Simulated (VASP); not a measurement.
Write the native input for VASP 6.6.1 that does the following.

| Property | Result |
| --- | --- |
| Task | relaxation of cell and atoms |
| Functional | PBE |
| Potentials or basis | VASP PAW PBE potentials, release 64 (Ge_d, Pd) |
| Cutoff | 520 eV |
| k mesh | 10 × 10 × 6 |
| Occupations | gaussian, width 0.1 eV |
| Spin | no spin polarisation |
| Further INCAR settings | ALGO = Normal; EDIFF = 1e-07; IBRION = 2; POTIM = 0.3; EDIFFG = -0.005; NSW = 60; ISIF = 3 |

The structure of GePd lies in POSCAR:

```
GePd                                    
1.0
    3.7163885095     -0.0000000000     -0.0000000000
   -1.8581942598      3.2184868604      0.0000000000
    0.0000000000      0.0000000000      5.7987837272
  Ge              Pd            
     2     2
Direct
     0.3333333300000021    0.6666666699999979    0.2500000000000000
     0.6666666699999979    0.3333333300000021    0.7500000000000000
     0.0000000000000000    0.0000000000000000    0.5000000000000000
     0.0000000000000000    0.0000000000000000    0.0000000000000000
```

The cell was built by a generator and needn't be a form met in nature.

These files were run (other wordings do the same):

INCAR

```
SYSTEM = GePd
ALGO = Normal ; EDIFF = 1E-7
EDIFFG = -0.005 ; ENCUT = 520
GGA = PE ; IBRION = 2
ISIF = 3 ; ISMEAR = 0
KPAR = 4 ; LASPH = .TRUE.
LCHARG = .FALSE. ; LREAL = .FALSE.
LWAVE = .FALSE. ; NELM = 120
NSW = 60 ; POTIM = 0.3
PREC = Accurate ; SIGMA = 0.1
```

KPOINTS

```
k-points
0
G
  10 10 6
  0 0 0
```

Potentials or basis: VASP PAW PBE potentials, release 64 (Ge_d, Pd).

Launch:

```sh
$ cat potpaw_PBE.64/Ge_d/POTCAR potpaw_PBE.64/Pd/POTCAR > POTCAR
$ mpirun -np 4 vasp_std > vasp.out
```

Results of the run:

```
Pressure after relaxing : 0.0 GPa
Band gap on the k mesh  : none (metal or under the smearing width)
```

Caveat: the relaxation stopped at its first step, so nothing moved.

Wall time 41 s on 4 MPI ranks on Intel(R) Xeon(R) Platinum 8259CL CPU @ 2.50GHz (Skylake/Cascade Lake), with other jobs on the host, peak memory 0.25 GiB a rank.
